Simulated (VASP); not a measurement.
Crystal: LuN.

```
Lu N
1.0
     0.00000    2.37000    2.37000
     2.37000    0.00000    2.37000
     2.37000    2.37000    0.00000
Lu N
1 1
Direct
  0.00000 0.00000 0.00000
  0.50000 0.50000 0.50000
```

The cell was built by a generator and needn't be a form met in nature.

```yaml
Program: VASP 6.6.1
Task: relaxation of cell and atoms
Functional: PBEsol
Dispersion: D3(BJ)
Potentials_or_basis: VASP PAW PBE potentials, release 64 (Lu, N)
Cutoff: 600 eV
k_mesh: 10 × 10 × 10
Occupations: gaussian, width 0.02 eV
Spin: no spin polarisation
```

At the start: pressure -7.5 GPa; volume 13.31 Å³/atom.

Task: Where does the relaxation end?

Result: Over 3 steps the energy falls by 13.4 meV/atom and the volume is 12.76 Å³/atom (-4.1 %); space group Fm-3m (No. 225, to 0.05 Å).

The path:
| step | energy change (eV) | largest force (eV/Å) | pressure (GPa) | volume (Å³) |
| --- | --- | --- | --- | --- |
| 1 | 0.0000 | 0.0000 | -7.50 | 26.62 |
| 2 | 0.0111 | 0.0000 | 10.38 | 24.29 |
| 3 | -0.0269 | 0.0000 | -0.03 | 25.53 |

Final structure:
```yaml
crystal:
  lattice:
    - [0.00000, 2.33700, 2.33700]
    - [2.33700, 0.00000, 2.33700]
    - [2.33700, 2.33700, 0.00000]
  atoms:
    - { symbol: Lu, position: [0.00000, 0.00000, 0.00000] }
    - { symbol: N, position: [0.50000, 0.50000, 0.50000] }
```

Caveat: the PAW data sets were made with another functional, which shifts forces and pressure a little; pairwise dispersion overbinds metals, which lowers pressure and volume.

Time and hardware: the PBEsol+D3(BJ) cell relaxation behind this (2 atoms in its input) needed 54 s of wall time on one MPI rank of Intel Xeon 6975P-C (Granite Rapids). Launch command: `mpirun -np 1 vasp_std > vasp.out`. The host was shared with other jobs, which can slow a run.
